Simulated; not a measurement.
Relaxed sheet of ZnO (a trial structure of the antiPbO type):

```xyz
4
Lattice="3.8861 0.0000 0.0000 0.0000 3.8861 0.0000 0.0000 0.0000 30.0000" Properties=species:S:1:pos:R:3 pbc="T T F"
Zn    0.0000    0.0000   15.0000
Zn    1.9431    1.9431   15.0000
O     0.0000    1.9431   15.5381
O     1.9431    0.0000   14.4619
```

All numbers below come from DFT PBE+D3(BJ), scalar-relativistic, plane waves, PAW. Plane waves to 420 eV, a k mesh through Γ of 8×8×1 on the computed 4-atom cell and Gaussian smearing (0.02 eV); no spin polarisation. No periodic images along c.

Atoms relax at each strain; stress is positive in compression. Unstrained: gap 1.96 eV, thickness 1.076 Å.

(1) How does it respond to strain along x (y held) of -2, +2, +5 %?

## Answers

(1)
| strain (%) | ΔE (meV/cell) | σxx (N/m) | σyy (N/m) | gap | thickness (Å) |
| --- | --- | --- | --- | --- | --- |
| -2 | 4.4 | 0.39 | 0.50 | 1.97 eV | 1.145 |
| +2 | 7.9 | -0.88 | -0.50 | 1.84 eV | 0.980 |
| +5 | 46.7 | -1.90 | -1.20 | 1.65 eV | 0.815 |

Wall times with 4 atoms in the input, where recorded: PBE+D3(BJ) cell relaxation, 7.9 s; PBE+D3(BJ) relaxation (3 runs), 22 to 48 s each. They ran on 2 threads of Intel Xeon 6975P-C (Granite Rapids). The times give a sense of scale, and aren't a controlled comparison. The hosts were shared with other jobs. The program was a development build.
